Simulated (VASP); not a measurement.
# Si: GW0, energies updated in G on PBE, bands on a path

Si, Fd-3m (no. 227), 2 atoms in the cell. PBE, GW bands on a path; PAW potentials Si_GW (PBE set).

GW scheme: evGW0; Iterations: 3; Orbital cutoff (eV): 300; Response cutoff (eV): 160; Empty bands, in units of the plane waves under the response cutoff: 1; Frequency points: 96.

## Input

INCAR.step1:
```
SYSTEM = Si
PREC     = Accurate       ! precision mode
ENCUT    = 300            ! plane-wave cutoff, eV
ISMEAR   = 0              ! smearing method
SIGMA    = 0.05           ! smearing width, eV
LASPH    = .TRUE.         ! aspherical terms in the spheres
LREAL    = .FALSE.        ! projectors in reciprocal space
GGA      = PE             ! functional
ALGO     = Normal         ! electronic algorithm
EDIFF    = 1E-8           ! SCF threshold, eV
NELM     = 150            ! most SCF steps
LWAVE    = .TRUE.         ! write WAVECAR
LCHARG   = .FALSE.        ! write CHGCAR
KPAR     = 4             
```

INCAR.step2, as INCAR.step1 but for:
```
- ALGO = Normal
- NELM = 150
+ ALGO = Exact
+ NELM = 1
+ ISTART = 1
+ NBANDS = 188
+ LOPTICS = .TRUE.
```

INCAR.step3, as INCAR.step2 but for:
```
- ALGO = Exact
- NELM = 1
- EDIFF = 1E-8
- LWAVE = .TRUE.
- LOPTICS = .TRUE.
+ ALGO = EVGW0
+ NBANDSGW = 12
+ ENCUTGW = 160
+ NOMEGA = 96
+ PRECFOCK = Fast
+ LWAVE = .FALSE.
+ NELMGW = 3
+ OMEGAMAX = 20
```

KPOINTS:
```
k-points
0
Gamma
  6 6 6
```

KPOINTS_OPT:
```
path GXWKGLUWLK,UX
12
line-mode
reciprocal
 0.0000000000  0.0000000000  0.0000000000  G
 0.5000000000  0.0000000000  0.5000000000  X

 0.5000000000  0.0000000000  0.5000000000  X
 0.5000000000  0.2500000000  0.7500000000  W

 0.5000000000  0.2500000000  0.7500000000  W
 0.3750000000  0.3750000000  0.7500000000  K

 0.3750000000  0.3750000000  0.7500000000  K
 0.0000000000  0.0000000000  0.0000000000  G

 0.0000000000  0.0000000000  0.0000000000  G
 0.5000000000  0.5000000000  0.5000000000  L

 0.5000000000  0.5000000000  0.5000000000  L
 0.6250000000  0.2500000000  0.6250000000  U

 0.6250000000  0.2500000000  0.6250000000  U
 0.5000000000  0.2500000000  0.7500000000  W

 0.5000000000  0.2500000000  0.7500000000  W
 0.5000000000  0.5000000000  0.5000000000  L

 0.5000000000  0.5000000000  0.5000000000  L
 0.3750000000  0.3750000000  0.7500000000  K

 0.6250000000  0.2500000000  0.6250000000  U
 0.5000000000  0.0000000000  0.5000000000  X
```

POSCAR:
```
Si
1.0
    0.0000000000      2.7218511865      2.7218511865
    2.7218511865      0.0000000000      2.7218511865
    2.7218511865      2.7218511865      0.0000000000
Si
2
Direct
    0.5000000000      0.5000000000      0.5000000000
    0.7500000000      0.7500000000      0.7500000000
```

Commands (each step's output is kept before the next begins):
```
cat potpaw_PBE.64/Si_GW/POTCAR > POTCAR
cp INCAR.step1 INCAR
mpirun -np 4 vasp_std > vasp.out
rm KPOINTS_OPT
cp INCAR.step2 INCAR
mpirun -np 4 vasp_std > vasp.out
cp INCAR.step3 INCAR
mpirun -np 4 vasp_std > vasp.out
```

## Result

- Quasiparticle gap on the path (eV): 1.19
- Starting gap on the path (eV): 0.59
- Direct quasiparticle gap on the path (eV): 3.29
- Direct starting gap on the path (eV): 2.56
- Correction of the gap between the band edges on the mesh (eV): 0.59
- Shift of the valence top (eV): -0.65
- Shift of the conduction bottom (eV): -0.06

Band edges at the points of the path that lie on the mesh, from the valence top (eV):

| point | highest filled, start | highest filled, quasiparticle | lowest empty, start | lowest empty, quasiparticle |
|---|---|---|---|---|
| G | 0.00 | 0.00 | 2.56 | 3.29 |
| X | -2.83 | -2.93 | 0.72 | 1.31 |
| L | -1.19 | -1.24 | 1.51 | 2.20 |

The bands on the path are those of PBE moved by quasiparticle shifts. At path points that lie on the mesh the shifts are the computed ones, and between them they are interpolated.

VASP 6.6.1 took 507 s on 4 cores (Intel Xeon Platinum 8259CL @ 2.50GHz (Skylake/Cascade Lake)), a shared host.
